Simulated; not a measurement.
Level of theory: DFT PBE, scalar-relativistic, plane waves, PAW. Settings of the last relaxation (9-atom cell): 420 eV, 6×6×4 k points, Gaussian smearing of 0.02 eV, no spin polarisation.

Formation energies are uncorrected and refer to the elements' standard structures at the same level.

Question: Give a relaxed trial structure of a hexagonal semiconductor with formula Mo2WS6, with a gap near 1.5 eV, a formation energy near −0.87 eV/atom and a density near 4.5 g/cm³, in a cell of 9 atoms. Its symmetry should be P-62m (No. 189).

Answer: Mo2WS6, space group P-62m (No. 189). Mo is surrounded by 6 S at 2.42 Å, 3 W at 3.19 Å and 3 Mo at 3.19 Å; W has 6 S at 2.41 Å and 6 Mo at 3.19 Å; S has 1 W at 2.41 Å and 2 Mo at 2.42 Å.

```cif
data_structure
_symmetry_space_group_name_H-M 'P-62m'
_symmetry_Int_Tables_number 189
_cell_length_a 5.5200
_cell_length_b 5.5200
_cell_length_c 7.8924
_cell_angle_alpha 90.000
_cell_angle_beta 90.000
_cell_angle_gamma 120.000
_cell_volume 208.26
loop_
_atom_site_label
_atom_site_type_symbol
_atom_site_symmetry_multiplicity
_atom_site_Wyckoff_symbol
_atom_site_fract_x
_atom_site_fract_y
_atom_site_fract_z
_atom_site_occupancy
Mo1 Mo 2 c 0.33333 0.66667 0.00000 1
W1 W 1 a 0.00000 0.00000 0.00000 1
S1 S 6 i 0.33281 0.00000 0.19821 1
```

The volume per atom is 23.1 Å³. The density is 4.5 g/cm³, the formation energy is −0.875 eV/atom and the gap on the 6×6×4 mesh of the 9-atom cell is 1.48 eV.

The cell was found from a structure generator's guess, not taken from experiment. The answer needn't be unique; the calculation gave this one.

No dispersion correction is applied, so the spacing and binding between layers, chains or molecules are poorly described. These runs have no spin–orbit coupling, which can matter for W. Kohn–Sham gaps at this level usually fall short of measured ones. The reference form of S is held partly by dispersion forces, which this level lacks. A structure relaxed within its symmetry needn't be a true minimum.

Wall-clock times with 9 atoms in the input, where recorded: PBE single point, 2.8 s; PBE cell relaxation, 10 s. They ran on 4 threads of AMD EPYC 7R43 (Zen 3). Launch command: `dft run input.yaml --threads 4 --pin off --max-ram 8192MiB --backend cpu --events-out ev --progress --plain --runs-dir out`. The times give a sense of scale, and aren't a controlled comparison. The hosts were shared, and the program was a development build.
